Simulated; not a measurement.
Level of theory: DFT PBE, scalar-relativistic, plane waves, PAW. All cells share a 420 eV cutoff and Γ-centred k meshes spaced at most about 0.3 Å⁻¹ (about 0.25 or finer for metals, 2π included). No spin polarisation.

These are static total energies at zero pressure.

Question: Order these relaxed structures of SrAgI₃ by energy, lowest first, with the energy over the lowest of them.
A.

```
CELL_PARAMETERS angstrom
4.47584 -4.33770 0.00000
4.47584 4.33770 0.00000
-4.01012 0.00000 7.61593
ATOMIC_POSITIONS crystal
Sr 0.86895 0.86895 0.24762
Ag 0.64637 0.64637 0.56237
I 0.43487 0.94824 0.38787
I 0.59714 0.59714 0.85127
I 0.94824 0.43487 0.38787
```

B.

```
CELL_PARAMETERS angstrom
5.80891 0.00000 0.00000
0.00000 5.80891 0.00000
0.00000 0.00000 5.80891
ATOMIC_POSITIONS crystal
Sr 0.00000 0.00000 0.00000
Ag 0.50000 0.50000 0.50000
I 0.50000 0.50000 0.00000
I 0.00000 0.50000 0.50000
I 0.50000 0.00000 0.50000
```

Answer: A (0 meV/atom), B (251 meV/atom). Forms: A Cm; B cubic perovskite type, Pm-3m. Counting I atoms around Ag and Sr (those within 1.25 times the shortest such distance or 1.15 times the sum of covalent radii, 1.27 where that leaves under three; the shortest distance is added where it exceeds 1.18 times the sum of covalent radii): A has Sr 5, Ag 3; B has Sr 12 from 4.1 Å, Ag 6. Both come from invented guesses.

These runs have no spin–orbit coupling, which can matter for I. Cells relaxed within their symmetry can be saddle points. Some types were kept out of the candidates beforehand, so the set may lack a known form.
